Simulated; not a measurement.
Ge5F: competing structures

Computed with DFT PBE, scalar-relativistic, plane waves, PAW. Settings: cutoff 420 eV, Γ-centred meshes spaced at most about 0.3 Å⁻¹, and about 0.25 Å⁻¹ or finer for metals (2π included), Gaussian smearing. No spin polarisation.

Energies over the elements count from the elements' standard structures at the same level (F₂ as a molecule), with no fitted energy shifts.

Temperature and zero-point effects are left out. Only the structures computed here compete, so a lower one can exist. For metals, differences of a few meV/atom aren't resolved. Weakly bound directions are ill-defined at this level, which has no dispersion term (P4/mmm), and this can change margins and order among such cells.

Invented guesses were relaxed alike, and ends that match in structure were merged. ΔE counts from the first row. Coordination counts Ge atoms around F (those within 1.25 times the shortest such distance or 1.15 times the sum of covalent radii; a plus sign parts nearer from farther groups; the shortest distance is added where it is long for a bond). The ends were matched against large subsets of the Crystallography Open Database and the Materials Project, so a missing match doesn't prove that a structure is unreported.

```csv
#,reached from,type and space group,atoms,Å³/atom,coordination,ΔE (meV/atom),gap on mesh (eV),in databases
1,random cell,P6/mmm (No. 191),6,17.3,F 14 from 2.8 Å,0,0.00,no match
2,MgPt5 type (P-62m),P-62m (No. 189),6,17.8,F 12 from 2.9 Å,40,0.00,no match
3,GdNi5 type (P6/mmm),P6/mmm (No. 191),6,19.8,F 6+12 from 3.0 Å,149,0.00,no match
4,random cell,I4/mmm (No. 139),6,20.4,F 8 from 2.8 Å,156,0.00,no match
5,ZrCu5 type (F-43m),F-43m (No. 216),6,19.0,F 16 from 3.2 Å,195,0.00,no match
6,random cell,P4/mmm (No. 123),6,24.4,F 2,253,0.00,no match
```

The lowest: Space group P6/mmm (No. 191), hexagonal, a = 4.662 Å, c = 5.524 Å. Around Ge on a site of symmetry 3m lie 4 Ge at 2.62–2.69 Å, 1 Ge at 2.90 Å, 3 F at 2.99 Å and 3 Ge at 3.06 Å; around Ge on a site of symmetry 6/mmm lie 2 F at 2.76 Å and 12 Ge at 3.06 Å; around F lie 2 Ge at 2.76 Å and 12 Ge at 2.99 Å (long contacts). Its energy over the elements is −0.11 eV/atom. Whether it is stable depends on the other phases of the system, which aren't compared here. An observed structure of this formula, if there is one, may be missing.

```yaml
crystal:
  lattice:
    - [4.66173, 0.00000, 0.00000]
    - [-2.33087, 4.03718, 0.00000]
    - [0.00000, 0.00000, 5.52381]
  atoms:
    - { symbol: Ge, position: [0.33333, 0.66667, 0.23755] }
    - { symbol: Ge, position: [0.66667, 0.33333, 0.23755] }
    - { symbol: Ge, position: [0.66667, 0.33333, 0.76245] }
    - { symbol: Ge, position: [0.33333, 0.66667, 0.76245] }
    - { symbol: Ge, position: [0.00000, 0.00000, 0.50000] }
    - { symbol: F, position: [0.00000, 0.00000, 0.00000] }
```

The second: Space group P-62m (No. 189), hexagonal, a = 5.085 Å, c = 4.774 Å. Ge on a site of symmetry m2m is surrounded by 10 Ge at 2.91–2.95 Å and 2 F at 2.92 Å; around Ge on a site of symmetry -6 lie 9 Ge at 2.93–2.94 Å and 3 F at 2.94 Å; F has 12 Ge at 2.92–2.94 Å (long contacts). Counting Ge atoms around F, the first has F 14 from 2.8 Å and the second has F 12 from 2.9 Å. The first holds Ge–Ge nets (shortest 2.62 Å); in the second the shortest Ge–Ge distance is 2.91 Å, near bonding range too. Cells relaxed within their symmetry can be saddle points. Some candidate types were left out of the draw beforehand, so a known form may be missing.
